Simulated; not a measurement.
All numbers below come from DFT PBE, scalar-relativistic, plane waves, PAW. Settings: cutoff 420 eV, Γ-centred meshes spaced at most about 0.3 Å⁻¹, and about 0.25 Å⁻¹ or finer for metals (2π included), Gaussian smearing. No spin polarisation.

All energies are static (0 K, no zero-point motion).

Compare these two cells of Be3CdSe, each relaxed at this level.

A.

```xyz
5
Lattice="4.3996 0.0000 0.0000 0.0000 4.3996 0.0000 0.0000 0.0000 4.3996" Properties=species:S:1:pos:R:3 pbc="T T T"
Be    0.0000    2.1998    2.1998
Be    2.1998    0.0000    2.1998
Be    2.1998    2.1998    0.0000
Cd    0.0000    0.0000    0.0000
Se    2.1998    2.1998    2.1998
```

B.

```xyz
5
Lattice="4.7438 0.0000 0.0000 -2.3719 4.1083 0.0000 0.0000 0.0000 5.3487" Properties=species:S:1:pos:R:3 pbc="T T T"
Be    2.3719    0.0000    2.6743
Be   -1.1860    2.0541    2.6743
Be    1.1860    2.0541    2.6743
Cd    0.0000    0.0000    2.6743
Se    0.0000    0.0000    0.0000
```

Task: Which form is favoured at zero pressure, and by what margin per atom?

Result: B is lower, by 180 meV/atom. A has the antiperovskite type, space group Pm-3m (No. 221), 17.0 Å³/atom and no gap on its mesh; B has space group P6/mmm (No. 191), 20.8 Å³/atom and no gap. Counting Be or Cd atoms around Se (for each partner element, those within 1.25 times its shortest distance or 1.15 times the sum of covalent radii, where it is the nearest in units of that sum or under 1.3), A has Se 6 and B has Se 2. The lower one is the more open, so pressure narrows the difference. Even the lower one lies +0.72 eV/atom against the reference forms of the elements (uncorrected), so neither is stable at this level. In A, around Be lie 2 Se at 2.20 Å, 4 Cd at 3.11 Å and 8 Be at 3.11 Å; Cd has 12 Be at 3.11 Å; Se is surrounded by 6 Be at 2.20 Å. In B, Be is surrounded by 4 Be at 2.37 Å and 2 Cd at 2.37 Å; Cd has 6 Be at 2.37 Å and 2 Se at 2.67 Å; Se has 2 Cd at 2.67 Å. Both come from invented guesses. The lowest form computed isn't among them: it has space group P4mm (No. 99), 14.6 Å³/atom and lies 0.34 eV/atom below the best shown.

Cells relaxed within their symmetry can be saddle points. Some types were kept out of the candidates beforehand, so the set may lack a known form.
